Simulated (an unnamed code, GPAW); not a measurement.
# A Sn chain with a Ti atom on top of one atom: relaxation, then transmission at several levels

How well does a Sn chain with a Ti atom on top of one atom conduct once its atoms have relaxed, and how much do cheaper levels lose?

Method: unnamed-code plane waves; relaxation of the junction with the lead ends held; PAW set soft_1, in the first sound run; inputs show where later runs differ, in GPAW 26.7.0 and the unnamed code.

### 1. The structure

The cell holds 14 atoms: 13 Sn and 1 Ti. Its edges and angles: a = 9.000 Å, b = 9.000 Å, c = 35.750 Å, α = 90.0°, β = 90.0°, γ = 90.0°. Regions: left lead, 6 atoms (6 Sn); channel, 2 atoms (1 Sn and 1 Ti); right lead, 6 atoms (6 Sn). Vacuum lies along a and b. The structure is stacked along c, and the current runs across the ab planes.

### 2. Relaxing the atoms

Transmission follows bond lengths closely, so the atoms between the held lead ends are relaxed first, from a slightly shaken start that lets symmetry break.

Contents of input.yaml:

```yaml
crystal:
  lattice:
    - [9.0, 0.0, 0.0]
    - [0.0, 9.0, 0.0]
    - [0.0, 0.0, 35.75]
  atoms:
    - { symbol: Sn, position: [0.5, 0.5, 0.0384615385] }
    - { symbol: Sn, position: [0.5, 0.5, 0.1153846154] }
    - { symbol: Sn, position: [0.5, 0.5, 0.1923076923] }
    - { symbol: Sn, position: [0.5, 0.5, 0.2692307692] }
    - { symbol: Sn, position: [0.5023183992, 0.4967350861, 0.3448334347] }
    - { symbol: Sn, position: [0.4902500981, 0.4988225595, 0.4241238655] }
    - { symbol: Sn, position: [0.5001102421, 0.5017061468, 0.5008586614] }
    - { symbol: Ti, position: [0.7623039578, 0.5088409557, 0.4992641329] }
    - { symbol: Sn, position: [0.5012451769, 0.5091319361, 0.5768272008] }
    - { symbol: Sn, position: [0.5003809817, 0.4982937349, 0.6541268754] }
    - { symbol: Sn, position: [0.5, 0.5, 0.7307692308] }
    - { symbol: Sn, position: [0.5, 0.5, 0.8076923077] }
    - { symbol: Sn, position: [0.5, 0.5, 0.8846153846] }
    - { symbol: Sn, position: [0.5, 0.5, 0.9615384615] }
kpoints:
  mp_grid: { grid: [1, 1, 2] }
hamiltonian:
  xc: pbe
  pseudopotentials: { kind: paw, paw: { folder: soft_1 } }
scf:
  occupations: { method: fermi_dirac, width: 0.1 }
relax:
  f_tol: 0.03
  max_steps: 80
  constraints: [{ sites: [0, 1, 2, 3, 10, 11, 12, 13] }]
```

Run with:

```console
> dft run input.yaml --threads 4 --pin off --max-ram 8192MiB --backend cpu --events-out ev --progress --plain --runs-dir out
```

Numbers of over 12 decimals in the logs are rounded to 6 here.

What it wrote:

```text
Engine: dft, aarch64-unknown-linux-gnu
Pseudopotentials: kind: paw
Pseudopotential: Sn, paw, valence charge 14, recommended cutoff 420 eV (normal), soft_1/Sn.paw
Pseudopotential: Ti, paw, valence charge 12, recommended cutoff 420 eV (normal), soft_1/Ti.paw
Functional definition: PBE
  parameter kappa = 0.804
  parameter beta = 0.066725
  exchange = pbe_x(kappa = kappa, mu = beta*pi^2/3)
  correlation = pbe_c(beta = beta)
Crystal: 14 atoms, lattice volume = 2895.750 Å³
Basis set: ecut = 420 eV, 56539 PW (Γ), exchange–correlation on 128×128×480 points (8 copies of the dense FFT grid, shifted against one another)
Bands: 117, of which v1, the nominal top of the filled ones, is band 97 counted from 1 (96 counted from 0)
Symmetry: 1 space group operations
Space group: P1 (ITA 1), of the structure as read, at distance tolerance 1.4e-4 Å
k-points: 2
Non-local potential: Sn, projectors of the file, l = 0: 2, l = 1: 2, l = 2: 2, l = 3: 1
Non-local potential: Ti, projectors of the file, l = 0: 3, l = 1: 2, l = 2: 3, l = 3: 1
PAW form: soft (Blöchl's): semilocal exchange-correlation on the pseudo side does not see the compensation charge
PAW one-centre angular grid: Sn, 590 points (default); XC on 64 Gauss nodes
PAW one-centre angular grid: Ti, 590 points (default); XC on 64 Gauss nodes
Initial density: superposition of atomic densities (neutral atoms: chi_scale 0, normalization atom)
Initial wavefunctions: pseudopotential atomic-orbital guess
Functional: x = pbe(κ = 0.804, μ = 0.219515), c = pbe(β = 0.066725)
SCF iter   1: F=—  HF=-80796.656929 eV  |F-HF|=—  |Δ(HF+E_count)|=         —  Δρ=1.67e-2  dr2=2.16e1  ethr=3.10e-3  ⟨swp⟩=6.5  Hψ=913  notcnv=0
preconditioner: auto → LDOS  [metal: Δε(μ)=0.039 eV  Ē_g=4.916 eV  σ=0.100 eV  W_gap=0.10  n_scr=278 (ndim 8)  ℏωp=5.2 eV  f_vac=0.680  D(μ)=22.02/eV (n_scr^D=84)  β→1.0]
SCF iter   2: F=—  HF=-80795.774157 eV  |F-HF|=—  |Δ(HF+E_count)|=   8.83e-1  Δρ=1.61e-2  dr2=1.54e1  ethr=3.10e-3  ⟨swp⟩=5.0  Hψ=602  notcnv=0
SCF iter   3: F=—  HF=-80794.376110 eV  |F-HF|=—  |Δ(HF+E_count)|=    1.40e0  Δρ=4.72e-3  dr2=1.98e0  ethr=3.10e-3  ⟨swp⟩=3.5  Hψ=507  notcnv=0
SCF iter   4: F=—  HF=-80794.329445 eV  |F-HF|=—  |Δ(HF+E_count)|=   4.67e-2  Δρ=4.70e-3  dr2=2.03e0  ethr=1.02e-3  ⟨swp⟩=2.0  Hψ=358  notcnv=0
SCF iter   5: F=—  HF=-80794.295020 eV  |F-HF|=—  |Δ(HF+E_count)|=   3.44e-2  Δρ=2.14e-3  dr2=4.26e-1  ethr=1.02e-3  ⟨swp⟩=1.0  Hψ=234  notcnv=0
SCF iter   6: F=—  HF=-80794.294081 eV  |F-HF|=—  |Δ(HF+E_count)|=   9.40e-4  Δρ=6.77e-4  dr2=1.19e-2  ethr=2.20e-4  ⟨swp⟩=1.0  Hψ=234  notcnv=0
SCF iter   7: F=—  HF=-80794.293841 eV  |F-HF|=—  |Δ(HF+E_count)|=   2.39e-4  Δρ=2.17e-4  dr2=2.24e-3  ethr=6.15e-6  ⟨swp⟩=2.0  Hψ=432  notcnv=0
SCF iter   8: F=—  HF=-80794.294438 eV  |F-HF|=—  |Δ(HF+E_count)|=   5.96e-4  Δρ=1.73e-4  dr2=1.44e-3  ethr=1.15e-6  ⟨swp⟩=2.0  Hψ=433  notcnv=0
SCF iter   9: F=—  HF=-80794.294479 eV  |F-HF|=—  |Δ(HF+E_count)|=   4.14e-5  Δρ=1.35e-4  dr2=2.03e-3  ethr=7.42e-7  ⟨swp⟩=2.0  Hψ=264  notcnv=0
SCF iter  10: F=—  HF=-80794.294479 eV  |F-HF|=—  |Δ(HF+E_count)|=   1.99e-7  Δρ=4.71e-5  dr2=2.45e-4  ethr=7.42e-7  ⟨swp⟩=1.0  Hψ=234  notcnv=0
SCF iter  11: F=-80794.294476 eV  HF=-80794.294482 eV  |F-HF|=5.61e-6  |Δ(HF+E_count)|=   2.82e-6  Δρ=9.56e-6  dr2=7.39e-6  ethr=1.16e-8  ⟨swp⟩=4.0  Hψ=741  notcnv=0
SCF 1 converged in 11 iterations: F = -80794.294476 eV  dr2 = 7.39e-6
  greatest PAW one-centre occupation: 0.999 electrons in one spin orbital (limit 2), on the Ti atom at site 7 (counted from 0), in its partial waves of l = 0
relax step   1: F+E_penalty+E_count = -80794.29447604 eV  Δ(F+E_penalty+E_count) = +0.000e0 eV  max|allowed force component| = 3.129e0 eV/Å  Δτ_max = 0.0000 Å  (11 SCF iters, dr2 threshold 2.25e-5 eV, accepted)
Initial density: handed on by an earlier stage of this run
Initial wavefunctions: those handed on with the density
SCF iter   1: F=—  HF=-80794.882276 eV  |F-HF|=—  |Δ(HF+E_count)|=         —  Δρ=8.32e-3  dr2=8.53e0  ethr=3.10e-3  ⟨swp⟩=5.5  Hψ=691  notcnv=0
preconditioner: auto → LDOS  [metal: Δε(μ)=0.229 eV  Ē_g=4.774 eV  σ=0.100 eV  W_gap=0.49  n_scr=278 (ndim 8)  ℏωp=5.2 eV  f_vac=0.698  D(μ)=18.91/eV (n_scr^D=68)  β→1.0]
SCF iter   2: F=—  HF=-80794.764103 eV  |F-HF|=—  |Δ(HF+E_count)|=   1.18e-1  Δρ=4.68e-3  dr2=1.84e0  ethr=3.10e-3  ⟨swp⟩=2.0  Hψ=273  notcnv=0
SCF iter   3: F=—  HF=-80794.735807 eV  |F-HF|=—  |Δ(HF+E_count)|=   2.83e-2  Δρ=6.11e-4  dr2=1.01e-2  ethr=9.48e-4  ⟨swp⟩=2.0  Hψ=252  notcnv=0
SCF iter   4: F=—  HF=-80794.739769 eV  |F-HF|=—  |Δ(HF+E_count)|=   3.96e-3  Δρ=4.94e-4  dr2=1.79e-2  ethr=5.22e-6  ⟨swp⟩=2.5  Hψ=433  notcnv=0
SCF iter   5: F=—  HF=-80794.740276 eV  |F-HF|=—  |Δ(HF+E_count)|=   5.07e-4  Δρ=1.89e-4  dr2=4.32e-3  ethr=5.22e-6  ⟨swp⟩=2.0  Hψ=240  notcnv=0
SCF iter   6: F=—  HF=-80794.740350 eV  |F-HF|=—  |Δ(HF+E_count)|=   7.37e-5  Δρ=6.57e-5  dr2=1.58e-4  ethr=2.22e-6  ⟨swp⟩=1.0  Hψ=234  notcnv=0
SCF iter   7: F=—  HF=-80794.740355 eV  |F-HF|=—  |Δ(HF+E_count)|=   5.08e-6  Δρ=4.14e-5  dr2=1.32e-4  ethr=8.13e-8  ⟨swp⟩=2.0  Hψ=447  notcnv=0
SCF iter   8: F=-80794.740332 eV  HF=-80794.740358 eV  |F-HF|=2.67e-5  |Δ(HF+E_count)|=   3.41e-6  Δρ=1.72e-5  dr2=3.11e-5  ethr=5.15e-8  ⟨swp⟩=3.0  Hψ=736  notcnv=0
SCF 2 converged in 8 iterations: F = -80794.740332 eV  dr2 = 3.11e-5
relax step   2: F+E_penalty+E_count = -80794.74033156 eV  Δ(F+E_penalty+E_count) = -4.459e-1 eV  max|allowed force component| = 7.264e-1 eV/Å  Δτ_max = 0.1941 Å  (8 SCF iters, dr2 threshold 1.00e-4 eV, accepted)
iter 1 solved again at ethr=2.49e-3 eV; its pass at ethr=3.10e-3 eV (dr2=4.83e0 eV) is discarded
SCF iter   1: F=—  HF=-80795.261135 eV  |F-HF|=—  |Δ(HF+E_count)|=         —  Δρ=6.62e-3  dr2=4.77e0  ethr=2.49e-3  ⟨swp⟩=1.0  Hψ=826  notcnv=0
preconditioner: auto → LDOS  [metal: Δε(μ)=0.208 eV  Ē_g=4.783 eV  σ=0.100 eV  W_gap=0.45  n_scr=278 (ndim 8)  ℏωp=5.2 eV  f_vac=0.699  D(μ)=19.24/eV (n_scr^D=68)  β→1.0]
SCF iter   2: F=—  HF=-80795.164894 eV  |F-HF|=—  |Δ(HF+E_count)|=   9.62e-2  Δρ=3.50e-3  dr2=6.33e-1  ethr=2.46e-3  ⟨swp⟩=1.5  Hψ=236  notcnv=0
SCF iter   3: F=—  HF=-80795.157999 eV  |F-HF|=—  |Δ(HF+E_count)|=   6.90e-3  Δρ=1.53e-3  dr2=1.47e-1  ethr=3.26e-4  ⟨swp⟩=2.0  Hψ=447  notcnv=0
SCF iter   4: F=—  HF=-80795.155250 eV  |F-HF|=—  |Δ(HF+E_count)|=   2.75e-3  Δρ=7.93e-4  dr2=4.73e-2  ethr=7.60e-5  ⟨swp⟩=1.0  Hψ=234  notcnv=0
SCF iter   5: F=—  HF=-80795.156178 eV  |F-HF|=—  |Δ(HF+E_count)|=   9.27e-4  Δρ=3.21e-4  dr2=2.20e-3  ethr=2.44e-5  ⟨swp⟩=1.0  Hψ=234  notcnv=0
SCF iter   6: F=—  HF=-80795.156618 eV  |F-HF|=—  |Δ(HF+E_count)|=   4.41e-4  Δρ=1.94e-4  dr2=8.62e-4  ethr=1.14e-6  ⟨swp⟩=2.0  Hψ=447  notcnv=0
SCF iter   7: F=—  HF=-80795.156540 eV  |F-HF|=—  |Δ(HF+E_count)|=   7.85e-5  Δρ=6.51e-5  dr2=5.69e-4  ethr=4.44e-7  ⟨swp⟩=2.0  Hψ=433  notcnv=0
SCF iter   8: F=—  HF=-80795.156554 eV  |F-HF|=—  |Δ(HF+E_count)|=   1.42e-5  Δρ=5.37e-5  dr2=3.52e-4  ethr=2.94e-7  ⟨swp⟩=1.0  Hψ=234  notcnv=0
SCF iter   9: F=-80795.156532 eV  HF=-80795.156556 eV  |F-HF|=2.33e-5  |Δ(HF+E_count)|=   1.50e-6  Δρ=1.57e-5  dr2=2.64e-5  ethr=1.70e-8  ⟨swp⟩=3.0  Hψ=734  notcnv=0
SCF 3 converged in 9 iterations: F = -80795.156532 eV  dr2 = 2.64e-5
relax step   3: F+E_penalty+E_count = -80795.15653223 eV  Δ(F+E_penalty+E_count) = -4.162e-1 eV  max|allowed force component| = 7.519e-1 eV/Å  Δτ_max = 0.1953 Å  (9 SCF iters, dr2 threshold 3.30e-5 eV, accepted)
[... from here on, the SCF cycles and remarks between the steps are left out ...]
relax step   4: F+E_penalty+E_count = -80795.69867412 eV  Δ(F+E_penalty+E_count) = -5.421e-1 eV  max|allowed force component| = 8.876e-1 eV/Å  Δτ_max = 0.1948 Å  (9 SCF iters, dr2 threshold 3.53e-5 eV, accepted)
relax step   5: F+E_penalty+E_count = -80796.25249478 eV  Δ(F+E_penalty+E_count) = -5.538e-1 eV  max|allowed force component| = 7.957e-1 eV/Å  Δτ_max = 0.1953 Å  (7 SCF iters, dr2 threshold 1.00e-4 eV, accepted)
relax step   6: F+E_penalty+E_count = -80796.64405977 eV  Δ(F+E_penalty+E_count) = -3.916e-1 eV  max|allowed force component| = 3.051e-1 eV/Å  Δτ_max = 0.1948 Å  (6 SCF iters, dr2 threshold 1.00e-4 eV, accepted)
relax step   7: F+E_penalty+E_count = -80796.69069532 eV  Δ(F+E_penalty+E_count) = -4.664e-2 eV  max|allowed force component| = 2.573e-1 eV/Å  Δτ_max = 0.1949 Å  (7 SCF iters, dr2 threshold 1.37e-5 eV, accepted)
relax step   8: F+E_penalty+E_count = -80796.71734963 eV  Δ(F+E_penalty+E_count) = -2.665e-2 eV  max|allowed force component| = 5.985e-2 eV/Å  Δτ_max = 0.1946 Å  (6 SCF iters, dr2 threshold 9.74e-6 eV, accepted)
relax step   9: F+E_penalty+E_count = -80796.73256858 eV  Δ(F+E_penalty+E_count) = -1.522e-2 eV  max|allowed force component| = 5.036e-2 eV/Å  Δτ_max = 0.1921 Å  (8 SCF iters, accepted)
relax step  10: F+E_penalty+E_count = -80796.74119035 eV  Δ(F+E_penalty+E_count) = -8.622e-3 eV  max|allowed force component| = 6.964e-2 eV/Å  Δτ_max = 0.1936 Å  (9 SCF iters, accepted)
relax step  11: F+E_penalty+E_count = -80796.74563373 eV  Δ(F+E_penalty+E_count) = -4.443e-3 eV  max|allowed force component| = 8.459e-2 eV/Å  Δτ_max = 0.2000 Å  (7 SCF iters, dr2 threshold 3.43e-6 eV, accepted)
relax step  12: F+E_penalty+E_count = -80796.75279906 eV  Δ(F+E_penalty+E_count) = -7.165e-3 eV  max|allowed force component| = 3.814e-2 eV/Å  Δτ_max = 0.1191 Å  (6 SCF iters, dr2 threshold 7.16e-6 eV, accepted)
relax step  13: F+E_penalty+E_count = -80796.76050284 eV  Δ(F+E_penalty+E_count) = -7.704e-3 eV  max|allowed force component| = 1.651e-2 eV/Å  Δτ_max = 0.1829 Å  (8 SCF iters, accepted)
relax step  14: F+E_penalty+E_count = -80796.76053531 eV  Δ(F+E_penalty+E_count) = -3.247e-5 eV  max|allowed force component| = 2.325e-1 eV/Å  Δτ_max = 0.1950 Å  (9 SCF iters, accepted)
relax step  15: F+E_penalty+E_count = -80796.76529843 eV  Δ(F+E_penalty+E_count) = -4.763e-3 eV  max|allowed force component| = 7.287e-2 eV/Å  Δτ_max = 0.0372 Å  (5 SCF iters, dr2 threshold 1.01e-5 eV, accepted)
relax step  16: F+E_penalty+E_count = -80796.76772702 eV  Δ(F+E_penalty+E_count) = -2.429e-3 eV  max|allowed force component| = 1.912e-2 eV/Å  Δτ_max = 0.0952 Å  (8 SCF iters, accepted)
relax step  17: F+E_penalty+E_count = -80796.76875267 eV  Δ(F+E_penalty+E_count) = -1.026e-3 eV  max|allowed force component| = 5.349e-2 eV/Å  Δτ_max = 0.1002 Å  (8 SCF iters, accepted)
relax step  18: F+E_penalty+E_count = -80796.76916174 eV  Δ(F+E_penalty+E_count) = -4.091e-4 eV  max|allowed force component| = 2.666e-2 eV/Å  Δτ_max = 0.0416 Å  (7 SCF iters, accepted)
SCF iter   1: F=—  HF=-80796.769358 eV  |F-HF|=—  |Δ(HF+E_count)|=         —  Δρ=3.55e-4  dr2=3.73e-3  ethr=2.94e-5  ⟨swp⟩=3.0  Hψ=440  notcnv=0
preconditioner: auto → LDOS  [metal: Δε(μ)=0.046 eV  Ē_g=4.731 eV  σ=0.100 eV  W_gap=0.11  n_scr=278 (ndim 8)  ℏωp=5.2 eV  f_vac=0.698  D(μ)=16.50/eV (n_scr^D=58)  β→1.0]
SCF iter   2: F=—  HF=-80796.769463 eV  |F-HF|=—  |Δ(HF+E_count)|=   1.05e-4  Δρ=1.77e-4  dr2=8.61e-4  ethr=1.92e-6  ⟨swp⟩=2.0  Hψ=475  notcnv=0
SCF iter   3: F=—  HF=-80796.769265 eV  |F-HF|=—  |Δ(HF+E_count)|=   1.98e-4  Δρ=5.20e-5  dr2=8.40e-5  ethr=4.44e-7  ⟨swp⟩=2.0  Hψ=439  notcnv=0
SCF iter   4: F=—  HF=-80796.769496 eV  |F-HF|=—  |Δ(HF+E_count)|=   2.31e-4  Δρ=1.07e-5  dr2=4.07e-6  ethr=4.33e-8  ⟨swp⟩=2.0  Hψ=425  notcnv=0
SCF iter   5: F=—  HF=-80796.769499 eV  |F-HF|=—  |Δ(HF+E_count)|=   2.89e-6  Δρ=4.78e-6  dr2=8.71e-7  ethr=2.10e-9  ⟨swp⟩=2.0  Hψ=445  notcnv=0
SCF iter   6: F=-80796.769499 eV  HF=-80796.769499 eV  |F-HF|=1.63e-8  |Δ(HF+E_count)|=   3.41e-9  Δρ=9.70e-7  dr2=3.88e-8  ethr=5.15e-11  ⟨swp⟩=4.0  Hψ=982  notcnv=0
SCF 19 converged in 6 iterations: F = -80796.769499 eV  dr2 = 3.88e-8
relax step  19: F+E_penalty+E_count = -80796.76949902 eV  Δ(F+E_penalty+E_count) = -3.373e-4 eV  max|allowed force component| = 1.087e-2 eV/Å  Δτ_max = 0.0316 Å  (6 SCF iters, accepted)
SCF converged after 6 iterations
Free energy (F): -80796.769499 eV
Harris-Foulkes:  -80796.769499 eV  (|F-HF|=1.63e-8)
Internal energy: -80796.218070 eV  (E = F + TS)
E sigma→0 (E₀):  -80796.493785 eV
Entropy (-TS):   -0.551429 eV (-39.388 meV/atom)
Fermi energy:    -2.371632 eV
--- Per-component energies (eV) ---
  E_band       = -3733.233323
  E_kinetic    = 2433.654139
  E_local      = -42609.020344  (includes V_loc(G=0)·N_el)
  E_nonlocal   = 1945.916808
  E_hartree    = 20006.197988
  E_xc         = -1725.695081
  E_vxc        = -1150.187837  (∫ρ·V_xc dr)
  E_paw        = -57834.924641  (= ΣΔE_a)
  E_vpaw       = -4365.998477  (= ΣTr[D̂ρ^β])
  E_aug_tail   = 0.003739  (compensation charges beyond the density's cutoff)
  E_ewald      = -3012.350677
  E_smearing   = -0.551429  (= −TS)
  E_closure    = 0.000000  (closes the sum)
  Σ components = -80796.769499   (vs F -80796.769499, Δ=0.00e0)
--- Forces (eV/Å), atoms counted from 1 ---
  atom   1  Sn    -0.00066179     0.00078960     0.03507018
  atom   2  Sn    -0.00089048    -0.00009590     0.04272360
  atom   3  Sn    -0.01951548    -0.01461881     0.06677925
  atom   4  Sn     0.01169261     0.00999730     0.57676399
  atom   5  Sn    -0.00044918    -0.00061658    -0.00707532
  atom   6  Sn     0.00092612     0.00084194     0.00184087
  atom   7  Sn    -0.00105302    -0.00345465    -0.00069147
  atom   8  Ti    -0.00055965     0.00096509    -0.00381700
  atom   9  Sn    -0.00022935    -0.00171602     0.01086955
  atom  10  Sn     0.00342190     0.00065284    -0.00142270
  atom  11  Sn     0.00836501     0.00767914    -0.57489123
  atom  12  Sn     0.01620615     0.00854880    -0.10137589
  atom  13  Sn    -0.01294016    -0.00718585    -0.08641042
  atom  14  Sn    -0.00425153    -0.00164809     0.04163138
  max |Σ_I F_I| component: 1.39e-4 eV/Å
--- Relaxed structure (19 steps of the walk, 19 accepted, 0 SCFs on fresh bases) ---
  F+E_penalty+E_count = -80796.76949902 eV   max|allowed force component| = 1.087e-2 eV/Å
  atoms:
    - { symbol: Sn, position: [0.5, 0.5, 0.0384615385] }
    - { symbol: Sn, position: [0.5, 0.5, 0.1153846154] }
    - { symbol: Sn, position: [0.5, 0.5, 0.1923076923] }
    - { symbol: Sn, position: [0.5, 0.5, 0.2692307692] }
    - { symbol: Sn, position: [0.523055, 0.517771, 0.353729] }
    - { symbol: Sn, position: [0.517324, 0.516288, 0.435633] }
    - { symbol: Sn, position: [0.364693, 0.409974, 0.509608] }
    - { symbol: Ti, position: [0.607331, 0.584655, 0.505487] }
    - { symbol: Sn, position: [0.540249, 0.531640, 0.577209] }
    - { symbol: Sn, position: [0.423001, 0.455301, 0.651706] }
    - { symbol: Sn, position: [0.5, 0.5, 0.7307692308] }
    - { symbol: Sn, position: [0.5, 0.5, 0.8076923077] }
    - { symbol: Sn, position: [0.5, 0.5, 0.8846153846] }
    - { symbol: Sn, position: [0.5, 0.5, 0.9615384615] }
```

Elapsed: 3.5 min, on 4 threads of Arm Neoverse V1, shared host; peak memory 3.5 GiB; 14 min of CPU time.

The steps of the relaxation:

```
step  energy less that of the first step (eV)  largest force component (eV/Å)
   1                                   0.0000                          3.1290
   2                                  -0.4459                          0.7264
   3                                  -0.8621                          0.7519
   4                                  -1.4042                          0.8876
   5                                  -1.9580                          0.7957
   6                                  -2.3496                          0.3051
   7                                  -2.3962                          0.2573
   8                                  -2.4229                          0.0598
   9                                  -2.4381                          0.0504
  10                                  -2.4467                          0.0696
  11                                  -2.4512                          0.0846
  12                                  -2.4583                          0.0381
  13                                  -2.4660                          0.0165
  14                                  -2.4661                          0.2325
  15                                  -2.4708                          0.0729
  16                                  -2.4733                          0.0191
  17                                  -2.4743                          0.0535
  18                                  -2.4747                          0.0267
  19                                  -2.4750                          0.0109
```

The atoms that moved most (Å):

```
atom      dx      dy      dz  length
 Ti8  -1.395   0.682   0.222   1.569
 Sn7  -1.219  -0.826   0.313   1.505
Sn10  -0.696  -0.387  -0.087   0.801
 Sn6   0.244   0.157   0.411   0.503
 Sn5   0.187   0.189   0.318   0.414
 Sn9   0.351   0.203   0.014   0.406
```

Numbers from this step:

```yaml
free_energy: -80796.7695 eV
smearing_term_ts: 0.5514 eV
symmetry_operations: 1
```

The relaxation lowered the energy of the cell by 2.48 eV.

[end of part 1 of 4]

[Logs are printed without paths, hosts, clocks, repeated set-up lines and the standing remarks that a program may print on its own settings, such as how far it seeks lower states.]

[Hosts, paths, dates, database ids (printed as entryN), source tags and the programs' standing remarks are cut or masked in the printed files.]
